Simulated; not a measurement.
# Structure optimisation: palladium, omega (AlB2-type)

All numbers below come from an electronic-structure code, DFT, RPBE, plane waves (420 eV) with PAW, scalar-relativistic. (PAW data from PBE, frozen cores regenerated.)

k-point mesh 8×8×12, Fermi-Dirac smearing 0.1 eV, no spin polarisation. Cell and atoms relax.

Starting structure:

```yaml
crystal:
  lattice:
    - [4.36466, 0.00000, 0.00000]
    - [-2.18233, 3.77991, 0.00000]
    - [0.00000, 0.00000, 2.67554]
  atoms:
    - { symbol: Pd, position: [0.00000, 0.00000, 0.00000] }
    - { symbol: Pd, position: [0.33333, 0.66667, 0.50000] }
    - { symbol: Pd, position: [0.66667, 0.33333, 0.50000] }
```

**Question.** What cell does the relaxation end in?

**Answer.** P6/mmm with a = 4.548 Å, c = 2.707 Å (c/a = 0.595); 16.17 Å³ per atom against 14.71 at the start (9.9 %).

**Question.** How much energy does the relaxation gain?

**Answer.** 77.6 meV per atom.

Path of the relaxation (the plane waves are chosen anew near the end, which can shift the energy a little):

| step | E − E(final) (meV/atom) | V (Å³/atom) | P (GPa) | max force (eV/Å) |
| --- | --- | --- | --- | --- |
| 0 | 77.62 | 14.714 | 17.21 | 0.000 |
| 1 | 5.95 | 16.603 | -3.43 | 0.000 |
| 2 | 0.91 | 16.260 | -0.79 | 0.000 |
| 3 | 0.52 | 16.155 | 0.09 | 0.000 |
| 4 | 0.51 | 16.165 | 0.00 | 0.000 |
| 5 | 0.00 | 16.165 | -0.04 | 0.000 |

The RPBE relaxation behind this (3 atoms in its input) needed 17 s of wall time on 2 threads of Intel Xeon Platinum 8488C (Sapphire Rapids). Launch command: `dft run input.yaml --threads 2 --pin off --max-ram 5120MiB --backend cpu --events-out ev --progress --plain --runs-dir out`. The host was shared with other jobs. The program was a development build.
